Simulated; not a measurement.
Input

```yaml
crystal:
  lattice:
    - [0.0, 2.2615917106, 2.2615917106]
    - [2.2615917106, 0.0, 2.2615917106]
    - [2.2615917106, 2.2615917106, 0.0]
  atoms:
    - { symbol: Mn, position: [0.0, 0.0, 0.0], spin: 1.408 }
    - { symbol: Mn, position: [0.5, 0.5, 0.5], spin: -1.408 }
hamiltonian:
  xc: lda
  pseudopotentials:
    kind: paw
    paw:
      Mn: "pseudopotentials/Mn.paw"
basis:
  ecutwfc: 420
  fft_grid_basis: typed
kpoints:
  mp_grid: { grid: [20, 20, 20], shift: [0, 0, 0] }
magnetization:
  spin_polarized: true
scf:
  occupations: { method: fermi_dirac, width: 0.05 }
```

and its output:

```
Warning: the record states the generating functional pbe (its physics header spells it `PBE`), which answers neither for hamiltonian.xc's functional nor for the lda family's — results may be inconsistent (PPs are generated against a specific XC)
Engine: dft, x86_64-unknown-linux-gnu
Pseudopotentials: kind: paw
Pseudopotential: Mn, paw, valence charge 15, recommended cutoff 420 eV (normal) 
Functional definition: SPW92
  exchange = slater_x
  correlation = pw_c
Crystal: 2 atoms, lattice volume = 23.135 Å³
Basis set: ecut = 420 eV, 459 PW (Γ)
Bands: 21, of which v1, the nominal top of the filled ones, is band 15 counted from 1 (14 counted from 0)
Symmetry: 48 space group operations
Space group: Fm-3m (ITA 225), of the structure as read, at distance tolerance 2.8e-5 Å
Magnetic group: BNS 225.121 (UNI 1623), of the structure as read, at distance tolerance 2.8e-5 Å
k-points: 256 of 8000
Non-local potential: Mn, projectors of the file, l = 0: 3, l = 1: 2, l = 2: 3, l = 3: 1
PAW form: soft (Blöchl's): semilocal exchange-correlation on the pseudo side does not see the compensation charge
PAW frozen core: Mn, regenerated for the run's functional, and the local potential with it (the file was generated under x = pbe(κ = 0.804, μ = 0.2195149727645171), c = pbe(β = 0.06672455060314922))
PAW one-centre angular grid: Mn, 590 points (default); XC on 64 Gauss nodes
Initial density: superposition of atomic densities (chi_scale 0.1, normalization cell)
Starting moments: Σ|m| = 2.816 μB on 2 of 2 sites
Starting magnetic order: antiferromagnet; a translation exchanges its spin sublattices: spin-degenerate at every k-point
Initial wavefunctions: pseudopotential atomic-orbital guess
Functional: x = slater, c = lda
SCF iter   1: F=—  HF=-7679.399460 eV  |F-HF|=—  |Δ(HF+E_count)|=         —  Δρ=7.62e-2 (↑7.62e-2 ↓7.62e-2)  dr2=2.65e0  dr2_m=2.01e-1  M=0.000 μB ∫|m|=2.063 μB  β_m=0.30  ethr=3.10e-3  ⟨swp⟩=3.7  Hψ=19559  notcnv=0
Mixer restart at iter 1: flushing history
spin=Collinear: Kerker preconditioning applied to the charge; magnetization (m = ρ↑ − ρ↓) channel mixes plain (no charge-response kernel on spin).
SCF iter   2: F=—  HF=-7678.678702 eV  |F-HF|=—  |Δ(HF+E_count)|=   7.21e-1  Δρ=3.60e-2 (↑3.60e-2 ↓3.60e-2)  dr2=2.98e-1  dr2_m=1.24e-1  M=0.000 μB ∫|m|=2.806 μB  β_m=0.33  ethr=3.10e-3  ⟨swp⟩=2.6  Hψ=10741  notcnv=0  defer=63
SCF iter   3: F=—  HF=-7678.320828 eV  |F-HF|=—  |Δ(HF+E_count)|=         —  Δρ=4.54e-2 (↑4.54e-2 ↓4.54e-2)  dr2=3.01e-1  dr2_m=3.19e-1  M=0.000 μB ∫|m|=3.234 μB  β_m=1.00  ethr=9.94e-4  ⟨swp⟩=2.5  Hψ=8155  notcnv=0  defer=64
Mixer restart at iter 3: flushing history
SCF iter   4: F=—  HF=-7680.874595 eV  |F-HF|=—  |Δ(HF+E_count)|=    2.55e0  Δρ=5.16e-2 (↑5.16e-2 ↓5.16e-2)  dr2=1.33e0  dr2_m=1.17e-1  M=0.000 μB ∫|m|=3.594 μB  β_m=0.33  ethr=1.67e-4  ⟨swp⟩=3.1  Hψ=13125  notcnv=0  defer=59
SCF iter   5: F=—  HF=-7680.781215 eV  |F-HF|=—  |Δ(HF+E_count)|=   9.34e-2  Δρ=1.87e-2 (↑1.87e-2 ↓1.87e-2)  dr2=2.63e-1  dr2_m=1.01e-3  M=0.000 μB ∫|m|=3.320 μB  β_m=0.41  ethr=1.67e-4  ⟨swp⟩=3.1  Hψ=13303  notcnv=0  defer=60
SCF iter   6: F=—  HF=-7680.878472 eV  |F-HF|=—  |Δ(HF+E_count)|=   9.73e-2  Δρ=1.18e-2 (↑1.18e-2 ↓1.18e-2)  dr2=4.74e-2  dr2_m=1.93e-2  M=0.000 μB ∫|m|=3.162 μB  β_m=0.70  ethr=1.67e-4  ⟨swp⟩=3.1  Hψ=10864  notcnv=0  defer=35
SCF iter   7: F=—  HF=-7680.900570 eV  |F-HF|=—  |Δ(HF+E_count)|=   2.21e-2  Δρ=8.76e-3 (↑8.76e-3 ↓8.76e-3)  dr2=2.02e-2  dr2_m=7.99e-3  M=0.000 μB ∫|m|=2.947 μB  β_m=0.85  ethr=1.58e-4  ⟨swp⟩=2.2  Hψ=8993  notcnv=0  defer=35
SCF iter   8: F=—  HF=-7680.900380 eV  |F-HF|=—  |Δ(HF+E_count)|=   1.90e-4  Δρ=6.30e-4 (↑6.30e-4 ↓6.30e-4)  dr2=9.14e-5  dr2_m=6.45e-5  M=0.000 μB ∫|m|=3.003 μB  β_m=0.93  ethr=6.72e-5  ⟨swp⟩=2.2  Hψ=10076  notcnv=0  defer=39
SCF iter   9: F=—  HF=-7680.900368 eV  |F-HF|=—  |Δ(HF+E_count)|=   1.17e-5  Δρ=8.58e-5 (↑8.58e-5 ↓8.58e-5)  dr2=4.24e-6  dr2_m=8.73e-8  M=0.000 μB ∫|m|=2.996 μB  β_m=0.96  ethr=3.05e-7  ⟨swp⟩=2.7  Hψ=9246  notcnv=0  defer=39
SCF iter  10: F=—  HF=-7680.900368 eV  |F-HF|=—  |Δ(HF+E_count)|=   4.31e-7  Δρ=2.85e-5 (↑2.85e-5 ↓2.85e-5)  dr2=5.12e-7  dr2_m=4.27e-9  M=0.000 μB ∫|m|=2.995 μB  β_m=0.98  ethr=1.41e-8  ⟨swp⟩=2.0  Hψ=7137  notcnv=0  defer=39
SCF iter  11: F=—  HF=-7680.900368 eV  |F-HF|=—  |Δ(HF+E_count)|=   4.41e-8  Δρ=6.31e-6 (↑6.31e-6 ↓6.31e-6)  dr2=1.30e-8  dr2_m=4.75e-9  M=0.000 μB ∫|m|=2.995 μB  β_m=0.99  ethr=1.71e-9  ⟨swp⟩=2.0  Hψ=7172  notcnv=0  defer=39
SCF iter  12: F=-7680.900368 eV  HF=-7680.900368 eV  |F-HF|=2.84e-10  |Δ(HF+E_count)|=   3.63e-9  Δρ=1.25e-6 (↑1.25e-6 ↓1.25e-6)  dr2=8.11e-10  dr2_m=4.02e-11  M=0.000 μB ∫|m|=2.995 μB  ethr=4.34e-11  ⟨swp⟩=1.7  Hψ=14925  notcnv=0
SCF 1 converged in 12 iterations: F = -7680.900368 eV  dr2 = 8.11e-10
SCF converged after 12 iterations
Magnetization: 0.0000 μB (15.0000 up, 15.0000 down)
Absolute magnetization: 2.9953 μB (∫|ρ↑−ρ↓|, with the PAW one-centre terms)
Spin contamination: 0.9363 ħ² per cell (⟨S²⟩ above its minimum at these occupations)
Per-site moments (μB) at R_I (Å): [(1.3929527462270321, 0.9329065806225), (-1.3929527462270321, 0.9329065806225)]
Free energy (F): -7680.900368 eV
Harris-Foulkes:  -7680.900368 eV  (|F-HF|=2.84e-10)
Internal energy: -7680.883245 eV  (E = F + TS)
E sigma→0 (E₀):  -7680.891806 eV
Entropy (-TS):   -0.017123 eV (-8.562 meV/atom)
Fermi energy:    18.779283 eV
--- Per-component energies (eV) ---
  E_band       = -363.091835
  E_kinetic    = 620.964851
  E_local      = -3447.585922  (includes V_loc(G=0)·N_el)
  E_nonlocal   = 490.600364
  E_hartree    = 1432.433976
  E_xc         = -229.430247
  E_vxc        = -295.331286  (∫ρ·V_xc dr)
  E_paw        = -2483.967013  (= ΣΔE_a)
  E_vpaw       = -596.609632  (= ΣTr[D̂ρ^β])
  E_aug_tail   = -0.000019  (compensation charges beyond the density's cutoff)
  E_ewald      = -4064.667140
  E_core_change = 0.767906  (= ΣΔE_core)
  E_smearing   = -0.017123  (= −TS)
  E_closure    = 0.000000  (closes the sum)
  Σ components = -7680.900368   (vs F -7680.900368, Δ=0.00e0)
```

The run behind this (2 atoms in its input) took 9.7 s of wall time on 2 threads (processor not recorded). The program was a development build.
